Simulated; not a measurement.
All numbers below come from an electronic-structure code, DFT PBE, scalar-relativistic, plane waves, PAW. All cells share a 420 eV cutoff and Γ-centred k meshes spaced at most about 0.3 Å⁻¹ (about 0.25 or finer for metals, 2π included). No spin polarisation.

Temperature and zero-point effects are left out.

Two forms of Cs3Tl3N2 were relaxed alike.

A.

```xyz
8
Lattice="5.7113 0.0000 0.0000 0.0000 5.8476 0.0000 0.0000 0.0000 13.3887" Properties=species:S:1:pos:R:3 pbc="T T T"
Cs    2.8557    2.9238    9.6037
Cs    2.8557    2.9238    3.7850
Cs    0.0000    2.9238    0.0000
Tl    0.0000    2.9238    6.6943
Tl    2.8557    0.0000    0.0000
Tl    2.8557    0.0000    6.6943
N     0.0000    0.0000   12.8062
N     0.0000    0.0000    0.5825
```

B.

```xyz
8
Lattice="4.0048 2.3122 6.4163 -4.0048 2.3122 6.4163 0.0000 -4.6243 6.4163" Properties=species:S:1:pos:R:3 pbc="T T T"
Cs    0.0000    2.3122    6.4163
Cs   -2.0024   -1.1561    6.4163
Cs    2.0024   -1.1561    6.4163
Tl    0.0000   -2.3122    3.2082
Tl    2.0024    1.1561    3.2082
Tl   -2.0024    1.1561    3.2082
N     0.0000    0.0000    9.0603
N     0.0000    0.0000   10.1887
```

Question: Which form is favoured at zero pressure, and by what margin per atom?

Answer: B is lower, by 31 meV/atom. A has space group Pmmm (No. 47), 55.9 Å³/atom and no gap on its mesh; B has space group R-3m (No. 166), 44.6 Å³/atom and no gap. The shortest distance is 1.17 Å (N–N) in A and 1.13 Å (N–N) in B. A holds N–N pairs (shortest 1.17 Å); B holds N–N pairs as short as in free N₂ molecules (shortest 1.13 Å). The denser one is the lower, and pressure would at first widen the difference. Even the lower one lies +0.20 eV/atom against the reference forms of the elements (uncorrected), so neither is stable at this level. In A, Cs on a site of symmetry mm2 has 4 Tl at 4.08–4.12 Å and 2 Cs at 4.74 Å; Tl on its first site is surrounded by 4 Cs at 4.08 Å and 4 Tl at 4.09 Å; N is surrounded by 1 N at 1.17 Å, 2 Tl at 2.91 Å and 2 Cs at 2.98 Å; 3 more sites not described. In B, around Cs lie 2 N at 3.51 Å, 4 Tl at 3.95 Å, 4 Cs at 4.00 Å and 2 N at 4.42 Å; Tl has 4 Cs at 3.95 Å, 4 Tl at 4.00 Å and 4 N at 4.04 Å; around N lie 1 N at 1.13 Å, 3 Cs at 3.51 Å, 6 Tl at 4.04 Å and 3 Cs at 4.42 Å. Both come from invented guesses.

Spin–orbit coupling, which can matter for Tl, is left out. Cells relaxed within their symmetry can be saddle points.
